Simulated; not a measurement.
The guess for Ti3C2 was made by a generator: random cell by space group and Wyckoff sites (P-6m2, No. 187). Lengths were set from tabulated atomic sizes, so they are only a guess.

```cif
data_structure
_symmetry_space_group_name_H-M 'P-6m2'
_symmetry_Int_Tables_number 187
_cell_length_a 4.6430
_cell_length_b 4.6430
_cell_length_c 4.0841
_cell_angle_alpha 90.000
_cell_angle_beta 90.000
_cell_angle_gamma 120.000
_cell_volume 76.25
loop_
_atom_site_label
_atom_site_type_symbol
_atom_site_symmetry_multiplicity
_atom_site_Wyckoff_symbol
_atom_site_fract_x
_atom_site_fract_y
_atom_site_fract_z
_atom_site_occupancy
Ti1 Ti 3 k 0.47156 0.52844 0.50000 1
C1 C 1 a 0.00000 0.00000 0.00000 1
C2 C 1 b 0.00000 0.00000 0.50000 1
```

Computed with DFT PBE, scalar-relativistic, plane waves, PAW. Cutoff 420 eV, Gaussian smearing, Γ-centred meshes. Cell and atoms relax first on a coarse mesh and then on a finer one. In between, the cell is made exact in the group found at 0.06 Å. In metals the finer mesh still leaves noise of several meV/atom or more. The steps can't lower the symmetry of their start. No spin polarisation in the relaxation; trial moments died out in a coarse test.

A guess keeps its type if space group and coordination stay and the shape of the cell changes little (axis ratios within about 15 %, angles within 6°); the volume may change.

Q: Will the relaxed cell still be of the starting type?

A: It doesn't keep its type. The symmetry goes from P-6m2 (No. 187) to P6/mmm (No. 191). The volume per atom shrinks by 16.7 %, from 15.2 to 12.7 Å³. The shortest distance goes from 1.93 Å (Ti–Ti) to 1.36 Å (C–C). Counting neighbours within 15 % of an atom's shortest distance, the start has C 2/8, Ti 2 and the end C 2, Ti 12. In detail, at the end Ti has 2 C at 2.60 Å, 6 Ti at 2.60–2.72 Å and 4 C at 2.93 Å; C on its first site has 2 C at 1.36 Å, 2 C at 2.72 Å and 12 Ti at 2.93 Å; C on its second site is surrounded by 2 C at 1.36 Å and 6 Ti at 2.60 Å.

```xyz
5
Lattice="5.1933 0.0000 0.0000 -2.5967 4.4976 0.0000 0.0000 0.0000 2.7203" Properties=species:S:1:pos:R:3 pbc="T T T"
Ti    1.2983    2.2488    1.3602
Ti    2.5967    0.0000    1.3602
Ti   -1.2983    2.2488    1.3602
C     0.0000    0.0000    0.0000
C     0.0000    0.0000    1.3602
```

The last run used a 12×12×14 mesh (in the run's order of axes) for its 5-atom cell and Gaussian smearing of 0.10 eV. Symmetry constrained the relaxation, so the result can be a saddle point. Another cell of Ti3C2 relaxed alike, in P-3m1, lies 1.65 eV/atom lower, so this cell isn't the stable form at this level.

In counts of neighbours, a slash parts the counts of unlike sites.

Wall time of the runs with 5 atoms in the input, where recorded: PBE single point (2 runs), 3.9 to 14 s each; PBE cell relaxation (4 runs), 11 to 68 s each. They ran on one thread of Intel Xeon Platinum 8259CL (Skylake/Cascade Lake). Launch command: `dft run input.yaml --threads 1 --pin off --max-ram 2560MiB --backend cpu --events-out ev --progress --plain --runs-dir out`. Each time covers all that its run computed. The hosts were shared with other jobs. The program was a development build.
